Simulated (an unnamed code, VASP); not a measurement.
# SnO2 in two plane-wave programs, part 2 of 2

Aim: how closely do two programs agree when they are given the same cell, functional and k mesh? The cell is generated by rule, not measured, and may not be a known phase. The cell is taken from a series of runs on this material, whose earlier steps may have relaxed, scaled, displaced or heated it; both programs get it as it stands.

VASP 6.6.1 and the unnamed code.

So far: Set-up; the unnamed code: zone-centre phonons, PBE.

### 3. VASP: zone-centre phonons, PBE

Level of this step: PBE; plane waves and PAW (Sn_d, O); invented cell (VASP).

The same cell, functional and mesh now go to VASP, with its own data sets.

Lines of VASP's logs that name or quote its potential files are left out.

INCAR reads:

```
SYSTEM = SnO2
PREC = Accurate
ENCUT = 600
EDIFF = 1E-08
NELM = 120
ISMEAR = 0
SIGMA = 0.01
LREAL = .FALSE.
ALGO = Normal
GGA = PE
NBANDS = 19
LORBIT = 11
LWAVE = .FALSE.
LCHARG = .FALSE.
ISIF = 2
IBRION = 8
LASPH = .TRUE.
GGA_COMPAT = .FALSE.
EFERMI = MIDGAP
KPAR = 2
```

POSCAR reads:

```
SnO2
1.0
    3.2279749001      0.0000000000      0.0000000000
   -1.6139874501      2.7955082663      0.0000000000
    0.0000000000      0.0000000000      5.5239656407
Sn O
1 2
Direct
    0.0000000000      0.0000000000      0.0000000000
    0.3333333333      0.6666666667      0.1831356204
    0.6666666667      0.3333333333      0.8168643796
```

KPOINTS reads:

```
Automatic mesh
0
Gamma
9 9 6
0 0 0
```

PAW data sets: Sn_d and O (PBE family, release 64).

Started as:

```bash
mpirun -np 2 vasp_std
```

Numbers of over 12 decimals in the logs are rounded to 6 here.

The log of the run:

```text
[banner, memory and clock lines left out]
running    2 mpi-ranks, on    1 nodes
 distrk:  each k-point on    1 cores,    2 groups
 distr:  one band on    1 cores,    1 groups

 POSCAR found type information on POSCAR SnO
 POSCAR found :  2 types and       3 ions
 LDA part: xc-table for (Slater+PW92), standard interpolation
 POSCAR, INCAR and KPOINTS ok, starting setup
 FFT: planning ... GRIDC
 FFT: planning ... GRID_SOFT
 FFT: planning ... GRID
 WAVECAR not read
 entering main loop
       N       E                     dE             d eps       ncg     rms          rms(c)
DAV:   1     0.275323186637E+03    0.27532E+03   -0.14698E+04  2436   0.205E+03
DAV:   2     0.109715044419E+02   -0.26435E+03   -0.25147E+03  2711   0.514E+02
DAV:   3    -0.201247646747E+02   -0.31096E+02   -0.30787E+02  2715   0.155E+02
DAV:   4    -0.211448138538E+02   -0.10200E+01   -0.10183E+01  2842   0.300E+01
DAV:   5    -0.211695797780E+02   -0.24766E-01   -0.24764E-01  2970   0.462E+00    0.107E+01
DAV:   6    -0.182155661337E+02    0.29540E+01   -0.12096E+01  3640   0.601E+01    0.448E+00
DAV:   7    -0.182109718612E+02    0.45943E-02   -0.71143E-01  2437   0.711E+00    0.213E+00
DAV:   8    -0.181934271168E+02    0.17545E-01   -0.71150E-02  2578   0.284E+00    0.533E-01
DAV:   9    -0.181923535628E+02    0.10736E-02   -0.11548E-02  3243   0.166E+00    0.939E-02
DAV:  10    -0.181930266180E+02   -0.67306E-03   -0.19653E-03  2430   0.398E-01    0.338E-02
DAV:  11    -0.181930516394E+02   -0.25021E-04   -0.58186E-05  3509   0.853E-02    0.204E-02
DAV:  12    -0.181930536586E+02   -0.20191E-05   -0.68984E-06  2457   0.252E-02    0.650E-03
DAV:  13    -0.181930535715E+02    0.87031E-07   -0.12863E-06  3232   0.122E-02    0.157E-03
DAV:  14    -0.181930534050E+02    0.16652E-06   -0.11147E-07  2863   0.380E-03    0.673E-04
DAV:  15    -0.181930534133E+02   -0.83105E-08   -0.12482E-08  2399   0.974E-04
   1 F= -.18193053E+02 E0= -.18193053E+02  d E =0.000000E+00
 Linear response reoptimize wavefunctions to high precision
DAV:   1    -0.181930534148E+02   -0.14757E-08   -0.22059E-09  1936   0.661E-04
DAV:   2    -0.181930534148E+02   -0.45475E-10   -0.27809E-10  1294   0.163E-04
 Linear response DOF=           4
 Linear response progress:
  Degree of freedom:   1/  4
       N       E                     dE             d eps       ncg     rms          rms(c)
RMM:   1    -0.200128712458E+00   -0.20013E+00    0.19428E+00  6762   0.177E+01
RMM:   2    -0.206752230713E+00   -0.66235E-02   -0.16638E-02  9538   0.112E+00    0.947E-02
RMM:   3    -0.206380507830E+00    0.37172E-03   -0.12027E-03  9809   0.257E-01    0.540E-02
RMM:   4    -0.205843155975E+00    0.53735E-03   -0.13201E-04 10146   0.902E-02    0.256E-02
RMM:   5    -0.205682154251E+00    0.16100E-03   -0.20705E-05 10274   0.352E-02    0.816E-03
RMM:   6    -0.205674401537E+00    0.77527E-05   -0.23108E-06 10766   0.120E-02    0.111E-03
RMM:   7    -0.205684855613E+00   -0.10454E-04    0.12021E-08 11005   0.358E-03    0.314E-04
RMM:   8    -0.205686917826E+00   -0.20622E-05   -0.25709E-07 10737   0.134E-03    0.833E-05
RMM:   9    -0.205686622738E+00    0.29509E-06   -0.35990E-08 11463   0.541E-04    0.546E-05
RMM:  10    -0.205686629368E+00   -0.66294E-08    0.99510E-09 10750   0.259E-04    0.475E-06
 first order change of Fermi-energy   0.36566E-04
 force on displaced ion       1 direction 1 : -13.734   0.000   0.000
 Linear response progress:
  Degree of freedom:   2/  4
       N       E                     dE             d eps       ncg     rms          rms(c)
RMM:   1    -0.222433650241E+00   -0.22243E+00    0.21436E+00  3033   0.190E+01
RMM:   2    -0.227415057511E+00   -0.49814E-02   -0.21330E-02  4183   0.121E+00    0.138E-01
RMM:   3    -0.225801230365E+00    0.16138E-02   -0.15943E-03  4336   0.312E-01    0.897E-02
RMM:   4    -0.224073072908E+00    0.17282E-02   -0.70392E-04  4391   0.201E-01    0.307E-02
RMM:   5    -0.223791611074E+00    0.28146E-03   -0.62453E-05  4572   0.520E-02    0.138E-02
RMM:   6    -0.223817889552E+00   -0.26278E-04   -0.92427E-06  4445   0.169E-02    0.588E-03
RMM:   7    -0.223855037520E+00   -0.37148E-04   -0.12595E-06  4347   0.839E-03    0.868E-04
RMM:   8    -0.223860994262E+00   -0.59567E-05   -0.20413E-06  4671   0.298E-03    0.188E-04
RMM:   9    -0.223863257040E+00   -0.22628E-05    0.30683E-06  4834   0.802E-04    0.107E-04
RMM:  10    -0.223864392792E+00   -0.11358E-05    0.15482E-07  4638   0.283E-04    0.211E-05
RMM:  11    -0.223864651603E+00   -0.25881E-06   -0.10781E-07  4788   0.949E-05    0.118E-05
RMM:  12    -0.223864680218E+00   -0.28616E-07    0.21559E-07  4879   0.357E-05    0.210E-06
RMM:  13    -0.223864693534E+00   -0.13316E-07    0.15377E-07  5032   0.128E-05    0.151E-06
RMM:  14    -0.223864704161E+00   -0.10627E-07    0.34339E-08  4525   0.527E-06    0.432E-07
RMM:  15    -0.223864707327E+00   -0.31661E-08    0.23288E-08  2924   0.294E-06    0.588E-08
 first order change of Fermi-energy   0.21572E-03
 force on displaced ion       1 direction 3 :   0.000   0.000 -21.269
 Linear response progress:
  Degree of freedom:   3/  4
       N       E                     dE             d eps       ncg     rms          rms(c)
RMM:   1    -0.372161598729E+00   -0.37216E+00    0.24002E-01 19516   0.403E+00
RMM:   2    -0.357523494617E+00    0.14638E-01   -0.68319E-03 15293   0.110E+00    0.158E-01
RMM:   3    -0.359457130072E+00   -0.19336E-02   -0.12350E-03 16710   0.284E-01    0.834E-02
RMM:   4    -0.361130792779E+00   -0.16737E-02   -0.46065E-04 16334   0.157E-01    0.182E-02
RMM:   5    -0.361170511794E+00   -0.39719E-04   -0.17471E-05 17593   0.361E-02    0.520E-03
RMM:   6    -0.361083941334E+00    0.86570E-04   -0.21042E-06 17870   0.111E-02    0.135E-03
RMM:   7    -0.361098905716E+00   -0.14964E-04    0.50418E-07 17934   0.343E-03    0.584E-04
RMM:   8    -0.361087878375E+00    0.11027E-04    0.11964E-07 18215   0.139E-03    0.115E-04
RMM:   9    -0.361088249223E+00   -0.37085E-06    0.14113E-08 19441   0.402E-04    0.690E-05
RMM:  10    -0.361089095877E+00   -0.84665E-06    0.12118E-07 18340   0.170E-04    0.942E-06
RMM:  11    -0.361088954448E+00    0.14143E-06    0.19269E-07 19111   0.541E-05    0.331E-06
RMM:  12    -0.361089024355E+00   -0.69907E-07   -0.20137E-08 18544   0.224E-05    0.107E-06
RMM:  13    -0.361089006847E+00    0.17508E-07   -0.41737E-11 17759   0.947E-06    0.234E-07
RMM:  14    -0.361089009893E+00   -0.30456E-08   -0.63001E-09 13361   0.469E-06    0.128E-07
 first order change of Fermi-energy  -0.39960E-04
 force on displaced ion       2 direction 1 :  -8.965  -0.001   0.000
 Linear response progress:
  Degree of freedom:   4/  4
       N       E                     dE             d eps       ncg     rms          rms(c)
RMM:   1    -0.392891246034E+00   -0.39289E+00    0.21310E-01  4800   0.413E+00
RMM:   2    -0.380435305591E+00    0.12456E-01   -0.10507E-02  4110   0.975E-01    0.187E-01
RMM:   3    -0.381421189953E+00   -0.98588E-03   -0.16007E-03  4199   0.293E-01    0.827E-02
RMM:   4    -0.382244643778E+00   -0.82345E-03   -0.23480E-04  4130   0.117E-01    0.395E-02
RMM:   5    -0.382765620315E+00   -0.52098E-03   -0.11148E-04  4440   0.751E-02    0.118E-02
RMM:   6    -0.382774200335E+00   -0.85800E-05   -0.52740E-06  4474   0.175E-02    0.638E-03
RMM:   7    -0.382710913212E+00    0.63287E-04   -0.16222E-06  4135   0.111E-02    0.118E-03
RMM:   8    -0.382715339046E+00   -0.44258E-05   -0.70821E-08  4423   0.306E-03    0.682E-04
RMM:   9    -0.382710887406E+00    0.44516E-05   -0.58234E-08  4208   0.151E-03    0.149E-04
RMM:  10    -0.382710861860E+00    0.25546E-07    0.69074E-09  4532   0.479E-04    0.960E-05
RMM:  11    -0.382710846617E+00    0.15243E-07   -0.77995E-08  4405   0.178E-04    0.168E-05
RMM:  12    -0.382710922863E+00   -0.76246E-07   -0.13702E-07  4875   0.775E-05    0.791E-06
RMM:  13    -0.382710902461E+00    0.20402E-07   -0.55255E-09  4766   0.245E-05    0.323E-06
RMM:  14    -0.382710911501E+00   -0.90403E-08   -0.75066E-09  4547   0.994E-06    0.746E-07
 first order change of Fermi-energy  -0.86086E+00
 force on displaced ion       2 direction 3 :   0.000  -0.000 -11.940
 Linear response finished
```

Parts of OUTCAR (step 3):

```text
ion  position               nearest neighbor table
   1  0.000  0.000  0.000-   2 2.12   3 2.12   3 2.12   2 2.12   3 2.12   2 2.12
   2  0.333  0.667  0.183-   1 2.12   1 2.12   1 2.12
   3  0.667  0.333  0.817-   1 2.12   1 2.12   1 2.12

  LATTYP: Found a hexagonal cell.
 ALAT       =     3.2279749001
 C/A-ratio  =     1.7112789943

 Subroutine GETGRP returns: Found 12 space group operations
 (whereof 12 operations were pure point group operations)

The static configuration has the point symmetry D_3d.

 Found     62 irreducible k-points:

   k-points           NKPTS =     62   k-points in BZ     NKDIM =     62   number of bands    NBANDS=     19

   dimension x,y,z NGX =    28 NGY =   28 NGZ =   48
   dimension x,y,z NGXF=    56 NGYF=   56 NGZF=   96

   ENCUT  =  600.0 eV  44.10 Ry    6.64 a.u.   6.45  6.45 11.03*2*pi/ulx,y,z

   NELECT =      26.0000    total number of electrons

 k-points in reciprocal lattice and weights: Automatic mesh
   0.00000000  0.00000000  0.00000000       0.002
   0.11111111  0.00000000  0.00000000       0.012
   0.22222222 -0.00000000  0.00000000       0.012
   0.33333333 -0.00000000  0.00000000       0.012
   0.44444444 -0.00000000  0.00000000       0.012
   0.11111111  0.11111111  0.00000000       0.012
   0.22222222  0.11111111  0.00000000       0.025
   0.33333333  0.11111111  0.00000000       0.025
   0.44444444  0.11111111  0.00000000       0.012
[...]
0.33333333  0.22222222  0.50000000       0.025
   0.33333333  0.33333333  0.50000000       0.004

 average (electrostatic) potential at core
       1-103.4087       2 -71.6548       3 -71.6548

  Total        0.1545239      0.1545239      0.0179899     -0.0000000      0.0000000     -0.0000000
  in kB        4.9666582      4.9666582      0.5782264     -0.0000000      0.0000000     -0.0000000
  external PRESSURE =       3.5038476 kB  Pullay stress =       0.0000000 kB

  energy-cutoff  :      600.00
  volume of cell :       49.85
      direct lattice vectors                 reciprocal lattice vectors
     3.227974900  0.000000000  0.000000000     0.309791752  0.178858351  0.000000000
    -1.613987450  2.795508266  0.000000000     0.000000000  0.357716703  0.000000000
     0.000000000  0.000000000  5.523965641     0.000000000  0.000000000  0.181029366

 POSITION                                       TOTAL-FORCE (eV/Angst)
 -----------------------------------------------------------------------------------
      0.00000      0.00000      0.00000         0.000000      0.000000      0.000000
     -0.00000      1.86367      1.01163        -0.000000      0.000000      0.048469
      1.61399      0.93184      4.51233         0.000000     -0.000000     -0.048469
 -----------------------------------------------------------------------------------
    total drift:                                0.000000      0.000000     -0.000000

 Eigenvectors and eigenvalues of the dynamical matrix
 ----------------------------------------------------

   1 f  =   14.372095 THz    90.302537 2PiTHz  479.401493 cm-1    59.438183 meV
             X         Y         Z           dx          dy          dz
      0.000000  0.000000  0.000000    -0.000000    0.000000   -0.460429
     -0.000000  1.863672  1.011635    -0.000000    0.000000    0.627696
      1.613987  0.931836  4.512331     0.000000   -0.000000    0.627696

   2 f  =   14.212226 THz    89.298051 2PiTHz  474.068839 cm-1    58.777019 meV
             X         Y         Z           dx          dy          dz
      0.000000  0.000000  0.000000    -0.000000   -0.000000   -0.000000
     -0.000000  1.863672  1.011635    -0.000000    0.000000    0.707107
      1.613987  0.931836  4.512331     0.000000   -0.000000   -0.707107

   3 f  =   12.984702 THz    81.585287 2PiTHz  433.123027 cm-1    53.700387 meV
             X         Y         Z           dx          dy          dz
      0.000000  0.000000  0.000000     0.000000   -0.000000   -0.000000
     -0.000000  1.863672  1.011635     0.327119   -0.626892    0.000000
      1.613987  0.931836  4.512331    -0.327119    0.626892    0.000000

   4 f  =   12.984702 THz    81.585287 2PiTHz  433.123027 cm-1    53.700387 meV
             X         Y         Z           dx          dy          dz
      0.000000  0.000000  0.000000     0.000000    0.000000    0.000000
     -0.000000  1.863672  1.011635    -0.626892   -0.327119   -0.000000
      1.613987  0.931836  4.512331     0.626892    0.327119    0.000000

   5 f  =   11.556438 THz    72.611244 2PiTHz  385.481290 cm-1    47.793567 meV
             X         Y         Z           dx          dy          dz
      0.000000  0.000000  0.000000    -0.212865    0.407936   -0.000000
     -0.000000  1.863672  1.011635     0.290432   -0.556586   -0.000000
      1.613987  0.931836  4.512331     0.290432   -0.556586   -0.000000

   6 f  =   11.556438 THz    72.611244 2PiTHz  385.481290 cm-1    47.793567 meV
             X         Y         Z           dx          dy          dz
      0.000000  0.000000  0.000000     0.407936    0.212865   -0.000000
     -0.000000  1.863672  1.011635    -0.556586   -0.290432    0.000000
      1.613987  0.931836  4.512331    -0.556586   -0.290432   -0.000000

   7 f/i=    0.005857 THz     0.036799 2PiTHz    0.195362 cm-1     0.024222 meV
             X         Y         Z           dx          dy          dz
      0.000000  0.000000  0.000000    -0.000000   -0.000000   -0.887696
     -0.000000  1.863672  1.011635    -0.000000   -0.000000   -0.325573
      1.613987  0.931836  4.512331    -0.000000   -0.000000   -0.325573

   8 f/i=    0.008550 THz     0.053721 2PiTHz    0.285199 cm-1     0.035360 meV
             X         Y         Z           dx          dy          dz
      0.000000  0.000000  0.000000    -0.887849    0.000972    0.000000
     -0.000000  1.863672  1.011635    -0.325364    0.000356    0.000000
      1.613987  0.931836  4.512331    -0.325364    0.000356    0.000000

   9 f/i=    0.008550 THz     0.053721 2PiTHz    0.285199 cm-1     0.035360 meV
             X         Y         Z           dx          dy          dz
      0.000000  0.000000  0.000000    -0.000972   -0.887849    0.000000
     -0.000000  1.863672  1.011635    -0.000356   -0.325364    0.000000
      1.613987  0.931836  4.512331    -0.000356   -0.325364    0.000000

 ELASTIC MODULI CONTR FROM IONIC RELAXATION (kBar)
 Direction    XX          YY          ZZ          XY          YZ          ZX
 --------------------------------------------------------------------------------
 XX        -460.1626   -456.9415   -625.1135      0.0000     34.9459     -0.0000
 YY        -456.9415   -460.1626   -625.1135      0.0000    -34.9459      0.0000
 ZZ        -625.1135   -625.1135   -852.1756      0.0000     -0.0000     -0.0000
 XY           0.0000      0.0000      0.0000     -1.6105      0.0000     33.1472
 YZ          34.9459    -34.9459     -0.0000      0.0000   -758.2613      0.0000
 ZX          -0.0000      0.0000     -0.0000     33.1472      0.0000   -682.2128
 --------------------------------------------------------------------------------
```

Energies printed during the response cycles are not total energies of the cell.

### 4. Comparison

Known differences besides the potentials themselves: fixed occupations in the unnamed code, narrow Gaussian smearing in VASP; VASP's run holds the zone centre alone; the cutoff is 420 eV in the unnamed code and 600 eV in VASP. Total energies have different zeros and are not compared.

Both answers:

```
                  quantity  unnamed  VASP  difference
optical mode 1 to 2 (cm⁻¹)   379.5  385.5     -1.55 %
optical mode 3 to 4 (cm⁻¹)   429.9  433.1     -0.76 %
     optical mode 5 (cm⁻¹)   474.6  474.1     +0.10 %
     optical mode 6 (cm⁻¹)   478.0  479.4     -0.29 %
```

Modes are paired by rising frequency, not by their patterns, so a pair may set unlike modes beside each other; they are those without the splitting of longitudinal modes.

### 5. Results

| Item | Value |
| --- | --- |
| r.m.s. difference of the optical zone-centre modes, each program's sorted by frequency (zone-centre phonons, PBE) | 4.0 cm⁻¹ |
| difference in optical mode 1 to 2 (zone-centre phonons, PBE) | -1.6 % |

**Reading.** The r.m.s. difference of the optical zone-centre modes, each program's sorted by frequency is 4.0 cm⁻¹ (zone-centre phonons, PBE). Among the rows given in per cent, the largest difference of the zone-centre phonons, PBE pair is in optical mode 1 to 2, -1.6 %. Such differences can come from data sets, numerical settings and the points named under the comparisons, not from the functional's error against experiment.

[Lines on the potential files, build, host, timing and source positions are cut from VASP's logs without a mark.]

[Logs are printed without paths, hosts, clocks, repeated set-up lines and the standing remarks that a program may print on its own settings, such as how far it seeks lower states.]

[Hosts, paths, dates, database ids (printed as entryN), source tags and the programs' standing remarks are cut or masked in the printed files.]

[VASP runs that did not converge can be left out without a line of their own.]
